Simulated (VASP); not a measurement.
# Bi₂Te₃: binding between layers

Bi₂Te₃, R-3m (no. 166), 5 atoms in the cell. RevPBE with D3; PAW potentials Bi_d, Te (PBE set).

## Input

INCAR:
```
ALGO = Normal ; EDIFF = 1E-6
ENCUT = 520 ; GGA = RE
GGA_COMPAT = False ; ISIF = 2
ISMEAR = 0 ; IVDW = 11
KPAR = 4 ; LASPH = True
LCHARG = False ; LREAL = False
LWAVE = False ; NELM = 150
PREC = Accurate ; SIGMA = 0.02
```

KPOINTS:
```
k-points
0
Gamma
  5 5 5
```

POSCAR.step1:
```
Bi2Te3
1.0
    2.1930000000      1.2661291403      9.8656666667
   -2.1930000000      1.2661291403      9.8656666667
    0.0000000000     -2.5322582807      9.8656666667
Bi Te
2 3
Direct
    0.5979727680      0.5979727680      0.5979727680
    0.4020272320      0.4020272320      0.4020272320
    0.7942655840      0.7942655840      0.7942655840
    0.2057344160      0.2057344160      0.2057344160
    0.0000000000      0.0000000000      0.0000000000
```

POSCAR.step2:
```
Bi2Te3
1.0
    2.1930000000      1.2661291403     10.0156666667
   -2.1930000000      1.2661291403     10.0156666667
    0.0000000000     -2.5322582807     10.0156666667
Bi Te
2 3
Direct
    0.5990015640      0.5990015640      0.5990015640
    0.4009984360      0.4009984360      0.4009984360
    0.7923545940      0.7923545940      0.7923545940
    0.2076454060      0.2076454060      0.2076454060
    0.0000000000      0.0000000000      0.0000000000
```

POSCAR.step3:
```
Bi2Te3
1.0
    2.1930000000      1.2661291403     10.1656666667
   -2.1930000000      1.2661291403     10.1656666667
    0.0000000000     -2.5322582807     10.1656666667
Bi Te
2 3
Direct
    0.6000000000      0.6000000000      0.6000000000
    0.4000000000      0.4000000000      0.4000000000
    0.7905000000      0.7905000000      0.7905000000
    0.2095000000      0.2095000000      0.2095000000
    0.0000000000      0.0000000000      0.0000000000
```

POSCAR.step4:
```
Bi2Te3
1.0
    2.1930000000      1.2661291403     10.3156666667
   -2.1930000000      1.2661291403     10.3156666667
    0.0000000000     -2.5322582807     10.3156666667
Bi Te
2 3
Direct
    0.6009693990      0.6009693990      0.6009693990
    0.3990306010      0.3990306010      0.3990306010
    0.7886993410      0.7886993410      0.7886993410
    0.2113006590      0.2113006590      0.2113006590
    0.0000000000      0.0000000000      0.0000000000
```

POSCAR.step5:
```
Bi2Te3
1.0
    2.1930000000      1.2661291403     10.4656666667
   -2.1930000000      1.2661291403     10.4656666667
    0.0000000000     -2.5322582807     10.4656666667
Bi Te
2 3
Direct
    0.6019110110      0.6019110110      0.6019110110
    0.3980889890      0.3980889890      0.3980889890
    0.7869502980      0.7869502980      0.7869502980
    0.2130497020      0.2130497020      0.2130497020
    0.0000000000      0.0000000000      0.0000000000
```

POSCAR.step6:
```
Bi2Te3
1.0
    2.1930000000      1.2661291403     10.7656666667
   -2.1930000000      1.2661291403     10.7656666667
    0.0000000000     -2.5322582807     10.7656666667
Bi Te
2 3
Direct
    0.6037155150      0.6037155150      0.6037155150
    0.3962844850      0.3962844850      0.3962844850
    0.7835984300      0.7835984300      0.7835984300
    0.2164015700      0.2164015700      0.2164015700
    0.0000000000      0.0000000000      0.0000000000
```

POSCAR.step7:
```
Bi2Te3
1.0
    2.1930000000      1.2661291403     11.3656666667
   -2.1930000000      1.2661291403     11.3656666667
    0.0000000000     -2.5322582807     11.3656666667
Bi Te
2 3
Direct
    0.6070387420      0.6070387420      0.6070387420
    0.3929612580      0.3929612580      0.3929612580
    0.7774255360      0.7774255360      0.7774255360
    0.2225744640      0.2225744640      0.2225744640
    0.0000000000      0.0000000000      0.0000000000
```

POSCAR.step8:
```
Bi2Te3
1.0
    2.1930000000      1.2661291403     13.1656666667
   -2.1930000000      1.2661291403     13.1656666667
    0.0000000000     -2.5322582807     13.1656666667
Bi Te
2 3
Direct
    0.6151910270      0.6151910270      0.6151910270
    0.3848089730      0.3848089730      0.3848089730
    0.7622826670      0.7622826670      0.7622826670
    0.2377173330      0.2377173330      0.2377173330
    0.0000000000      0.0000000000      0.0000000000
```

POSCAR.step9:
```
Bi2Te3
1.0
    2.1930000000      1.2661291403     18.1656666667
   -2.1930000000      1.2661291403     18.1656666667
    0.0000000000     -2.5322582807     18.1656666667
Bi Te
2 3
Direct
    0.6293594140      0.6293594140      0.6293594140
    0.3706405860      0.3706405860      0.3706405860
    0.7359648880      0.7359648880      0.7359648880
    0.2640351120      0.2640351120      0.2640351120
    0.0000000000      0.0000000000      0.0000000000
```

Commands (each step's output is kept before the next begins):
```
cat potpaw_PBE.64/Bi_d/POTCAR potpaw_PBE.64/Te/POTCAR > POTCAR
cp POSCAR.step1 POSCAR
mpirun -np 4 vasp_std > vasp.out
rm WAVECAR CHG
cp POSCAR.step2 POSCAR
mpirun -np 4 vasp_std > vasp.out
rm WAVECAR CHG
cp POSCAR.step3 POSCAR
mpirun -np 4 vasp_std > vasp.out
rm WAVECAR CHG
cp POSCAR.step4 POSCAR
mpirun -np 4 vasp_std > vasp.out
rm WAVECAR CHG
cp POSCAR.step5 POSCAR
mpirun -np 4 vasp_std > vasp.out
rm WAVECAR CHG
cp POSCAR.step6 POSCAR
mpirun -np 4 vasp_std > vasp.out
rm WAVECAR CHG
cp POSCAR.step7 POSCAR
mpirun -np 4 vasp_std > vasp.out
rm WAVECAR CHG
cp POSCAR.step8 POSCAR
mpirun -np 4 vasp_std > vasp.out
rm WAVECAR CHG
cp POSCAR.step9 POSCAR
mpirun -np 4 vasp_std > vasp.out
```

## Result

- Binding energy, rigid layers (meV/Å²): 23
- Best gap between layers (Å): 2.8

Rigid layers pulled apart:

| Gap (Å) | Energy (meV/Å² a gap) | Dispersion term (eV/cell) |
|---|---|---|
| 2.31 | -20.20 | -2.7554 |
| 2.46 | -21.90 | -2.7050 |
| 2.61 | -22.62 | -2.6612 |
| 2.76 | -22.84 | -2.6247 |
| 2.91 | -22.79 | -2.5944 |
| 3.21 | -22.14 | -2.5439 |
| 3.81 | -17.72 | -2.4268 |
| 5.61 | -5.08 | -2.1759 |
| 10.61 | 0.00 | -2.0923 |

VASP 6.6.1 took 2901 s on 4 cores (Intel Xeon Platinum 8259CL @ 2.50GHz (Skylake/Cascade Lake)), a shared host.
